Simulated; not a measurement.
**Two states of FeCu$_{2}$SnSe$_{4}$**

```yaml
crystal:
  lattice:
    - [0.08004, 5.63350, 0.00924]
    - [5.56121, 0.08004, -0.00069]
    - [2.82132, 2.84755, -5.62047]
  atoms:
    - { symbol: Fe, position: [0.01589, 0.00302, 0.98279] }
    - { symbol: Se, position: [0.38928, 0.37382, 0.73141] }
    - { symbol: Se, position: [0.60709, 0.10579, 0.26337] }
    - { symbol: Se, position: [0.88460, 0.88012, 0.73670] }
    - { symbol: Se, position: [0.11225, 0.63006, 0.26891] }
    - { symbol: Sn, position: [0.50726, 0.48911, 0.97552] }
    - { symbol: Cu, position: [0.74169, 0.26017, 0.47784] }
    - { symbol: Cu, position: [0.25639, 0.73853, 0.49141] }
```

Single point with PBE, with U_eff = 6.95 eV on Cu d, U_eff = 5.93 eV on Fe d (all-electron-ortho-atomic projectors). Cutoff 420 eV, PAW datasets, 4×4×3 (shifted by 0, 0.5, 0 steps) k mesh, methfessel-paxton filling (width 0.1211 eV). The cell carries a charge of +1 e on a uniform background.

State A: Fe1 up (collinear spin). State B: no moments (no spin polarisation).

**Question.** Which state is lower, and how do they differ?

**Answer.** State A is lower by 377.8 meV an atom at zero smearing.

| state | free energy (meV/atom) | largest moment in a small sphere (μB) | net moment (μB/cell) | gap on mesh (eV) | pressure (GPa) | largest force (eV/Å) |
| --- | --- | --- | --- | --- | --- | --- |
| A | 0.0 | 3.49 | 3.06 | metal | n/a | 2.75 |
| B | 377.7 | 0.00 | 0.00 | metal | n/a | 2.66 |

Origin: a cell with a point defect, so it need not be a known compound. Caveats: the k mesh is coarse if the cell is a metal; atoms or cell far from equilibrium; charged cell with a uniform background; odd electron count without spin polarisation, so a magnetic state may lie lower.

Time and hardware: of two timed runs behind this (inputs of 8 atoms), the shorter took 67 s of wall time and the longer 2 min, on one thread (processor not recorded). The program was a development build.
